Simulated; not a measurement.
**Structure optimisation: palladium, beta-Sn type**

These are results of an electronic-structure code, DFT, revPBE, plane waves (420 eV) with PAW, scalar-relativistic, not measurements. The PAW files were generated under PBE, with cores re-solved for the functional.

k-point mesh 13×13×9, Fermi-Dirac smearing 0.05 eV, starting moments 0.50 ×2 μB. Cell and atoms relax.

Starting structure:

```
CELL_PARAMETERS angstrom
-2.41859 2.41859 1.32055
2.41859 -2.41859 1.32055
2.41859 2.41859 -1.32055
ATOMIC_POSITIONS crystal
Pd 0.00000 0.00000 0.00000
Pd 0.75000 0.25000 0.50000
```

Problem. What cell does the relaxation end in?

Solution. Cmcm with a = 2.709 Å, b = 8.870 Å, c = 2.731 Å; 16.41 Å³ per atom against 15.45 at the start (6.2 %).

The cell has left the beta-Sn structure type; it ends in Cmcm.

Problem. How much energy does the relaxation gain?

Solution. 286.9 meV per atom.

Path of the relaxation (the plane waves are chosen anew near the end, which can shift the energy a little):

```json
{"step": "0", "E − E(final) (meV/atom)": "286.89", "V (Å³/atom)": "15.449", "P (GPa)": "18.87", "max force (eV/Å)": "0.000"}
{"step": "1", "E − E(final) (meV/atom)": "194.26", "V (Å³/atom)": "17.685", "P (GPa)": "-2.67", "max force (eV/Å)": "0.001"}
{"step": "2", "E − E(final) (meV/atom)": "190.08", "V (Å³/atom)": "17.367", "P (GPa)": "-0.61", "max force (eV/Å)": "0.001"}
{"step": "3", "E − E(final) (meV/atom)": "189.67", "V (Å³/atom)": "17.337", "P (GPa)": "-0.42", "max force (eV/Å)": "0.001"}
{"step": "4", "E − E(final) (meV/atom)": "182.79", "V (Å³/atom)": "16.981", "P (GPa)": "1.61", "max force (eV/Å)": "0.002"}
{"step": "5", "E − E(final) (meV/atom)": "161.14", "V (Å³/atom)": "17.136", "P (GPa)": "-1.40", "max force (eV/Å)": "0.003"}
{"step": "6", "E − E(final) (meV/atom)": "131.59", "V (Å³/atom)": "16.734", "P (GPa)": "-0.77", "max force (eV/Å)": "0.002"}
{"step": "7", "E − E(final) (meV/atom)": "100.37", "V (Å³/atom)": "16.320", "P (GPa)": "-0.70", "max force (eV/Å)": "0.005"}
{"step": "8", "E − E(final) (meV/atom)": "86.44", "V (Å³/atom)": "15.805", "P (GPa)": "0.81", "max force (eV/Å)": "0.027"}
{"step": "9", "E − E(final) (meV/atom)": "86.23", "V (Å³/atom)": "15.846", "P (GPa)": "0.74", "max force (eV/Å)": "0.022"}
{"step": "10", "E − E(final) (meV/atom)": "86.08", "V (Å³/atom)": "15.940", "P (GPa)": "-0.42", "max force (eV/Å)": "0.019"}
{"step": "11", "E − E(final) (meV/atom)": "85.32", "V (Å³/atom)": "15.995", "P (GPa)": "-0.42", "max force (eV/Å)": "0.019"}
{"step": "12", "E − E(final) (meV/atom)": "81.77", "V (Å³/atom)": "16.130", "P (GPa)": "-0.74", "max force (eV/Å)": "0.030"}
{"step": "13", "E − E(final) (meV/atom)": "80.72", "V (Å³/atom)": "16.115", "P (GPa)": "-0.30", "max force (eV/Å)": "0.034"}
{"step": "14", "E − E(final) (meV/atom)": "80.02", "V (Å³/atom)": "16.123", "P (GPa)": "-0.03", "max force (eV/Å)": "0.019"}
{"step": "15", "E − E(final) (meV/atom)": "79.76", "V (Å³/atom)": "16.119", "P (GPa)": "0.09", "max force (eV/Å)": "0.003"}
{"step": "16", "E − E(final) (meV/atom)": "79.76", "V (Å³/atom)": "16.126", "P (GPa)": "0.01", "max force (eV/Å)": "0.001"}
{"step": "17", "E − E(final) (meV/atom)": "43.64", "V (Å³/atom)": "16.126", "P (GPa)": "3.93", "max force (eV/Å)": "0.003"}
{"step": "18", "E − E(final) (meV/atom)": "25.48", "V (Å³/atom)": "16.208", "P (GPa)": "2.55", "max force (eV/Å)": "0.020"}
{"step": "19", "E − E(final) (meV/atom)": "4.86", "V (Å³/atom)": "16.141", "P (GPa)": "2.53", "max force (eV/Å)": "0.085"}
{"step": "20", "E − E(final) (meV/atom)": "0.59", "V (Å³/atom)": "16.365", "P (GPa)": "0.22", "max force (eV/Å)": "0.003"}
{"step": "21", "E − E(final) (meV/atom)": "0.32", "V (Å³/atom)": "16.396", "P (GPa)": "0.02", "max force (eV/Å)": "0.001"}
{"step": "22", "E − E(final) (meV/atom)": "0.25", "V (Å³/atom)": "16.409", "P (GPa)": "-0.01", "max force (eV/Å)": "0.013"}
{"step": "23", "E − E(final) (meV/atom)": "0.13", "V (Å³/atom)": "16.398", "P (GPa)": "0.03", "max force (eV/Å)": "0.000"}
{"step": "24", "E − E(final) (meV/atom)": "0.12", "V (Å³/atom)": "16.402", "P (GPa)": "0.01", "max force (eV/Å)": "0.000"}
```

The k-point mesh keeps fewer symmetry operations than the starting structure has, so the cell can leave it.

Problem. Which magnetic state does it end in?

Solution. non-magnetic.

Run time: the revPBE relaxation behind this (2 atoms in its input) took 4.7 min of wall time on 2 threads of Intel Xeon Gold 6455B (Sapphire Rapids). The command was `dft run input.yaml --threads 2 --pin off --max-ram 5120MiB --backend cpu --events-out ev --progress --plain --runs-dir out`. The host was shared, so the time is rough. The program was a development build.
